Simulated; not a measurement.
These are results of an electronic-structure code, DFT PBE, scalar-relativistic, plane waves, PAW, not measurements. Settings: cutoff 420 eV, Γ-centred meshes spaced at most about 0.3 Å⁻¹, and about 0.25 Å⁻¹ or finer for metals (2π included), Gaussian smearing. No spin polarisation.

These are static total energies at zero pressure.

**Question.** Order these relaxed structures of Si4N by energy, lowest first, with the energy over the lowest of them.
A.

```xyz
5
Lattice="3.8209 0.0000 0.0000 -1.9104 3.3090 0.0000 0.0000 0.0000 7.5015" Properties=species:S:1:pos:R:3 pbc="T T T"
Si    0.0000    0.0000    5.8561
Si    0.0000    0.0000    1.6454
Si    0.0000    2.2060    2.5831
Si    0.0000    2.2060    4.9185
N     0.0000    0.0000    0.0000
```

B.

```xyz
5
Lattice="-3.2813 3.2813 1.4963 3.2813 -3.2813 1.4963 3.2813 3.2813 -1.4963" Properties=species:S:1:pos:R:3 pbc="T T T"
Si    1.5136    3.2813    0.0000
Si    3.2813    1.5136    0.0000
Si    1.7677    0.0000    1.4963
Si    0.0000    1.7677    1.4963
N     0.0000    0.0000    0.0000
```

C.

```xyz
5
Lattice="3.3532 1.9360 1.7854 -3.3532 1.9360 1.7854 0.0000 -3.8720 1.7854" Properties=species:S:1:pos:R:3 pbc="T T T"
Si    1.8388   -1.0616    2.8352
Si    0.0000    2.1232    2.8352
Si   -1.8388   -1.0616    2.8352
Si    0.0000    0.0000    1.7311
N     0.0000    0.0000    5.3099
```

**Answer.** A (0 meV/atom), C (104 meV/atom), B (647 meV/atom). Forms: A P-6m2; C R3m; B I4/mmm. Counting Si atoms around N (those within 1.25 times the shortest such distance or 1.15 times the sum of covalent radii, 1.27 where that leaves under three; the shortest distance is added where it exceeds 1.18 times the sum of covalent radii): A has N 2; C has N 4; B has N 8 from 2.3 Å. A holds Si–Si nets (shortest 2.34 Å); C holds Si–Si units of three or more atoms (shortest 2.39 Å); B holds Si–Si bonds in all directions (shortest 2.50 Å). All come from invented guesses. The lowest form computed isn't among them: it has space group P-1 (No. 2), 15.2 Å³/atom and lies 97 meV/atom below the best shown. Even the lowest of the cells shown lies +0.09 eV/atom against the elements.

Cells relaxed within their symmetry can be saddle points. Some types were kept out of the candidates beforehand, so the set may lack a known form.
